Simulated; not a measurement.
## Structure optimisation: rhodium, diamond

Theory: DFT, r2SCAN, plane waves (500 eV) with PAW, scalar-relativistic. The PAW files were generated under PBE, with cores re-solved for the functional.

k-point mesh 10×10×10, Fermi-Dirac smearing 0.1 eV, no spin polarisation. Cell and atoms relax.

Starting structure:

```
CELL_PARAMETERS angstrom
0.00000 2.64786 2.64786
2.64786 0.00000 2.64786
2.64786 2.64786 0.00000
ATOMIC_POSITIONS crystal
Rh 0.12500 0.12500 0.12500
Rh 0.87500 0.87500 0.87500
```

Q: What cell does the relaxation end in?

A: Fd-3m with a = 5.465 Å; 20.40 Å³ per atom against 18.56 at the start (9.9 %).

Q: How much energy does the relaxation gain?

A: 89.1 meV per atom.

Time and hardware: the r2SCAN relaxation behind this took 35 s of wall time on one thread of Intel Xeon Platinum 8259CL (Skylake/Cascade Lake). Shared host; development build.
